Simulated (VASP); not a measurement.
OC3ClH7, in a box:

```
CELL_PARAMETERS angstrom
15.18937 0.00000 0.00000
0.00000 15.68937 0.00000
0.00000 0.00000 16.18937
ATOMIC_POSITIONS crystal
O 0.56470 0.62359 0.55289
C 0.55469 0.55203 0.49899
C 0.47407 0.49805 0.52047
C 0.46818 0.41921 0.46638
Cl 0.37218 0.35656 0.48919
H 0.51209 0.65875 0.54825
H 0.61537 0.51450 0.50670
H 0.55164 0.57288 0.43370
H 0.41396 0.53661 0.51254
H 0.47765 0.47965 0.58597
H 0.46389 0.43572 0.40060
H 0.52505 0.37710 0.47565
```

Base run:

```yaml
Program: VASP 6.6.1
Functional: optB86b-vdW
Potentials_or_basis: VASP PAW PBE potentials, release 64 (O, C, Cl, H)
Cutoff: 400 eV
k_mesh: 1 × 1 × 1
Occupations: gaussian, width 0.01 eV
Spin: no spin polarisation
```

Its results: gap between the frontier levels 5.44 eV; largest force 0.099 eV/Å.

Question: The run is repeated on the same cell with these changes: functional from optB86b-vdW to PBEsol. What comes out?

Answer: Gap between the frontier levels 5.63 eV; largest force 0.371 eV/Å.

Caveats: the PAW data sets were made with another functional, which shifts forces and pressure a little.

A k mesh can miss the band edges.

Not every run made on this cell is shown here.

Wall times with 12 atoms in the input: PBEsol single point, 89 s; optB86b-vdW single point, 13 min. They ran on 4 MPI ranks of Intel Xeon 6975P-C (Granite Rapids). Launch command: `mpirun -np 4 vasp_gam > vasp.out`. This isn't a like-for-like benchmark. The hosts were shared with other jobs, which can slow a run.
